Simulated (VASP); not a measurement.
Crystal: DyN.

```xyz
2
Lattice="2.9624 0.0000 0.0000 0.0000 2.9624 0.0000 0.0000 0.0000 2.9624" Properties=species:S:1:pos:R:3 pbc="T T T"
Dy    0.0000    0.0000    0.0000
N     1.4812    1.4812    1.4812
```

The cell comes from a database or a generator and needn't be the stable form of this composition.

Base run:

- Program: VASP 6.6.1
- Functional: r2SCAN
- Potentials or basis: VASP PAW PBE potentials, release 64 (Dy, N)
- Cutoff: 520 eV
- k mesh: 6 × 6 × 6
- Occupations: gaussian, width 0.05 eV
- Spin: collinear spin, ferromagnetic start
- Starting moments: [5.0, 0.0] μB
- Hubbard terms: Dy f U = 8 eV

Its results: band gap on the k mesh none (metal or under the smearing width); pressure 6.4 GPa; net moment 4.95 μB per cell; site moments Dy +4.53; N +0.20 μB.

The run is repeated on the same cell with these changes: hubbard terms from Dy f U = 8 eV to Dy f U = 6 eV. What comes out?

Band gap on the k mesh none (metal or under the smearing width); pressure 4.6 GPa; net moment 4.94 μB per cell; site moments Dy +4.61; N +0.15 μB.

Caveats: the magnetic or orbital state may not be the lowest; the PAW data sets were made with another functional, which shifts forces and pressure a little; spin-orbit coupling is left out, which moves the levels of the heavy elements.

Cost: of two timed runs behind this (r2SCAN+U single point; inputs of 2 atoms), the shorter took 2.1 min of wall time and the longer 3.5 min, on one MPI rank of Intel Xeon Platinum 8488C (Sapphire Rapids). Launch command: `mpirun -np 1 vasp_std > vasp.out`. The hosts were shared, so the times are rough.
